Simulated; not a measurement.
Computed with DFT PBE, scalar-relativistic, plane waves, PAW. Settings: cutoff 420 eV, Γ-centred meshes spaced at most about 0.3 Å⁻¹, and about 0.25 Å⁻¹ or finer for metals (2π included), Gaussian smearing. No spin polarisation in the final relaxations.

All energies are static (0 K, no zero-point motion).

Compare these two cells of BaSn4Au, each relaxed at this level.

A.

```cif
data_structure
_symmetry_space_group_name_H-M 'F-43m'
_symmetry_Int_Tables_number 216
_cell_length_a 8.9420
_cell_length_b 8.9420
_cell_length_c 8.9420
_cell_angle_alpha 90.000
_cell_angle_beta 90.000
_cell_angle_gamma 90.000
_cell_volume 715.01
loop_
_atom_site_label
_atom_site_type_symbol
_atom_site_symmetry_multiplicity
_atom_site_Wyckoff_symbol
_atom_site_fract_x
_atom_site_fract_y
_atom_site_fract_z
_atom_site_occupancy
Ba1 Ba 4 c 0.25000 0.25000 0.25000 1
Sn1 Sn 16 e 0.12595 0.37405 0.87405 1
Au1 Au 4 a 0.00000 0.00000 0.00000 1
```

B.

```cif
data_structure
_symmetry_space_group_name_H-M 'P6/mmm'
_symmetry_Int_Tables_number 191
_cell_length_a 5.3202
_cell_length_b 5.3202
_cell_length_c 7.1118
_cell_angle_alpha 90.000
_cell_angle_beta 90.000
_cell_angle_gamma 120.000
_cell_volume 174.33
loop_
_atom_site_label
_atom_site_type_symbol
_atom_site_symmetry_multiplicity
_atom_site_Wyckoff_symbol
_atom_site_fract_x
_atom_site_fract_y
_atom_site_fract_z
_atom_site_occupancy
Ba1 Ba 1 a 0.00000 0.00000 0.00000 1
Sn1 Sn 4 h 0.33333 0.66667 0.70358 1
Au1 Au 1 b 0.00000 0.00000 0.50000 1
```

Question: Which is lower in energy, and by how much?

Answer: B is lower, by 135 meV/atom. A has space group F-43m (No. 216), 29.8 Å³/atom and no gap on its mesh; B has space group P6/mmm (No. 191), 29.1 Å³/atom and no gap. Counting all near atoms (those within 1.25 times the shortest distance at each site; a plus sign parts nearer from farther groups), A has Ba 16, Sn 6+6, Au 16 and B has Ba 14, Sn 4+3, Au 14. In A, Ba is surrounded by 12 Sn at 3.71 Å and 4 Au at 3.87 Å; Sn has 6 Sn at 3.14–3.19 Å, 3 Au at 3.70 Å and 3 Ba at 3.71 Å; Au has 12 Sn at 3.70 Å and 4 Ba at 3.87 Å. In B, Ba is surrounded by 2 Au at 3.56 Å and 12 Sn at 3.73 Å; Sn has 1 Sn at 2.90 Å, 3 Sn at 3.07 Å, 3 Au at 3.40 Å and 3 Ba at 3.73 Å; Au is surrounded by 12 Sn at 3.40 Å and 2 Ba at 3.56 Å. Both come from invented guesses.

These runs have no spin–orbit coupling, which can matter for Au. Cells relaxed within their symmetry can be saddle points.

Of two of the runs behind this (PBE cell relaxation; inputs of 6 atoms), the shorter took 94 s of wall time and the longer 3 min, on one thread of Arm Neoverse V2. Launch command: `dft run input.yaml --threads 1 --pin off --max-ram 2560MiB --backend cpu --events-out ev --progress --plain --runs-dir out`. The hosts were shared with other jobs. The program was a development build.
